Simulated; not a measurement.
## Cs started on a Pb site next to Pb started on a Cs site in cubic perovskite CsPbBr3, 40 atoms, charge 0

Level of theory: DFT, PBEsol, PAW, plane waves.

Command:

```sh
dft run in.yaml --threads 8 --pin off --max-ram 118750MiB --runs-dir r --events-out ev --progress --plain --backend cuda --devices 0, --max-vram 170GiB
```

The input less its lattice and atoms:

```yaml
crystal:
  symmetry: { detect: false }
kpoints:
  mp_grid: { grid: [1, 1, 1], shift: [0.25, 0.25, 0.25] }
hamiltonian:
  xc: pbesol
scf:
  occupations: { method: fermi_dirac, width: 0.01 }
relax:
  f_tol: 0.03
  max_steps: 80
  escape_saddle: false
  adjacent_minimum: "off"
output:
  forces: true
  eigenvalues: true
  populations: true
```

Start:

```xyz
40
Lattice="11.7633 0.0000 0.0000 0.0000 11.7633 0.0000 0.0000 0.0000 11.7633" Properties=species:S:1:pos:R:3 pbc="T T T"
Pb    0.0145    0.0502   11.7315
Pb    2.9719    2.9267    8.7983
Pb    2.9372    8.8160    2.9365
Pb    2.9380    8.8327    8.8482
Pb    8.8150    2.9427    2.9364
Pb    8.8032    2.9501    8.8214
Pb    8.7925    8.8158    2.9042
Pb    8.8552    8.8206    8.8215
Cs   11.7595    0.0129    5.8937
Cs   11.7393    5.8661   11.7593
Cs   11.7575    5.8804    5.8668
Cs    5.8593    0.0082   11.7608
Cs    5.8808    0.0039    5.9132
Cs    5.8620    5.9090    0.0127
Cs    5.8537    5.8915    5.8781
Cs    2.9416    2.9443    2.9215
Br    2.9576    2.9444    0.0214
Br    2.9326    2.9297    5.9000
Br    2.9316    8.8235    0.0042
Br    2.9234    8.8621    5.8063
Br    8.8300    2.9359    0.0318
Br    8.8493    2.9340    5.9020
Br    8.8236    8.7847    0.0099
Br    8.7919    8.8162    5.9791
Br    0.0041    2.9579    2.9230
Br    0.0283    2.9474    8.8396
Br    0.0009    8.8546    2.9636
Br    0.0067    8.8053    8.8454
Br    5.8978    2.9592    2.9128
Br    5.8631    2.9680    8.7725
Br    5.8924    8.8351    2.9423
Br    5.8784    8.8355    8.7816
Br    2.9415   11.7514    2.9159
Br    2.9221    0.0195    8.8253
Br    2.9285    5.9209    2.9237
Br    2.9503    5.8775    8.8480
Br    8.8268    0.0004    2.9280
Br    8.8024    0.0135    8.8632
Br    8.8114    5.8725    2.9443
Br    8.8133    5.8872    8.8135
```

Steps:

```csv
step,energy less the first (eV),largest force component (eV/Å)
start,0.000,1.711
1,-0.921,0.364
2,-1.449,0.565
3,-2.040,0.816
4,-2.540,0.757
5,-2.882,0.285
6,-3.165,0.173
7,-3.489,0.204
8,-3.749,0.223
9,-3.971,0.189
10,-4.226,0.177
11,-4.450,0.125
12,-4.654,0.135
13,-4.800,0.097
14,-4.891,0.059
15,-4.949,0.037
16,-4.995,0.108
17,-5.022,0.086
18,-5.038,0.110
19,-5.077,0.059
20,-5.100,0.034
21,-5.110,0.056
22,-5.116,0.069
23,-5.122,0.032
24,-5.130,0.040
25,-5.132,0.041
26,-5.134,0.025
27,-5.134,0.025
28,-5.135,0.018
29,-5.137,0.032
30,-5.138,0.041
31,-5.139,0.006
```

A structure on the way, about -1.45 eV from the start:

```
Pb Cs Br
1.0
    11.76333    0.00000    0.00000
     0.00000   11.76333    0.00000
     0.00000    0.00000   11.76333
Pb Cs Br
8 8 24
Direct
  0.01092 0.01772 0.00462
  0.25113 0.25076 0.75023
  0.24898 0.75094 0.25093
  0.25008 0.74943 0.75034
  0.75026 0.25012 0.25029
  0.74942 0.25029 0.74919
  0.74851 0.74933 0.24876
  0.74965 0.74927 0.74890
  0.00210 0.00259 0.49806
  0.00029 0.49760 0.00143
  0.00096 0.49757 0.49631
  0.49704 0.00259 0.00243
  0.49727 0.00144 0.50013
  0.49554 0.49967 0.00325
  0.49636 0.49922 0.49816
  0.25218 0.25224 0.25248
  0.23572 0.23362 0.98699
  0.24706 0.24778 0.51627
  0.23945 0.76186 0.99719
  0.24755 0.75341 0.50076
  0.76297 0.23857 0.99929
  0.75355 0.24735 0.50254
  0.75941 0.75662 0.00156
  0.74929 0.75130 0.50210
  0.98750 0.23652 0.23183
  0.99886 0.23747 0.76483
  0.99826 0.76307 0.24099
  0.99909 0.76081 0.76237
  0.51642 0.25080 0.24635
  0.50198 0.25012 0.74711
  0.50124 0.75143 0.24885
  0.49938 0.75253 0.74859
  0.23410 0.98822 0.23019
  0.23665 0.99917 0.76290
  0.24757 0.51634 0.24803
  0.24976 0.50207 0.75196
  0.76162 0.99845 0.23807
  0.76116 0.99995 0.76508
  0.75040 0.50119 0.24961
  0.75062 0.50016 0.75084
```

End:

```
Pb Cs Br
1.0
    11.76333    0.00000    0.00000
     0.00000   11.76333    0.00000
     0.00000    0.00000   11.76333
Pb Cs Br
8 8 24
Direct
  0.06897 0.11328 0.99329
  0.23108 0.25533 0.72796
  0.26583 0.75045 0.24839
  0.25378 0.74794 0.74604
  0.74062 0.23526 0.24535
  0.73203 0.24680 0.75392
  0.76372 0.74770 0.25466
  0.75314 0.75275 0.75919
  0.99818 0.93897 0.51199
  0.99216 0.53723 0.00197
  0.96415 0.49253 0.52435
  0.46606 0.01018 0.99809
  0.55415 0.97709 0.50424
  0.52539 0.53859 0.01909
  0.53487 0.49335 0.51387
  0.24768 0.25856 0.28404
  0.26089 0.25970 0.98652
  0.10393 0.21830 0.52483
  0.25809 0.69540 0.99522
  0.27953 0.81081 0.49848
  0.67218 0.24464 0.99792
  0.75624 0.26572 0.50046
  0.76829 0.74738 0.00614
  0.74447 0.73071 0.50694
  0.98415 0.27561 0.15720
  0.98744 0.28895 0.81345
  0.01487 0.69173 0.28332
  0.00301 0.71554 0.73604
  0.51276 0.15940 0.27223
  0.48577 0.22105 0.69441
  0.51546 0.80526 0.22943
  0.50295 0.78036 0.76971
  0.19520 0.99122 0.16525
  0.20681 0.00314 0.79092
  0.34906 0.52599 0.27769
  0.26305 0.50321 0.68032
  0.81039 0.99380 0.27798
  0.77821 0.00040 0.73263
  0.72245 0.49505 0.25287
  0.72329 0.50026 0.76343
```

Self-consistency was reached.

Time: 17 s of wall time on one NVIDIA GB200 with 8 processor threads, on a host shared with other runs; peak host memory 1.9 GiB.

Task: How much energy did the relaxation gain, and which atom moved most?

Result: 5.14 eV in 31 steps, from a start with small random displacements (the gain also holds any tilting of the ideal host); atom 18 (Br) moved 1.77 Å, the median atom 0.50 Å (drift of the whole cell removed).

The one k point has no symmetry partners, which can distort the end along one axis.
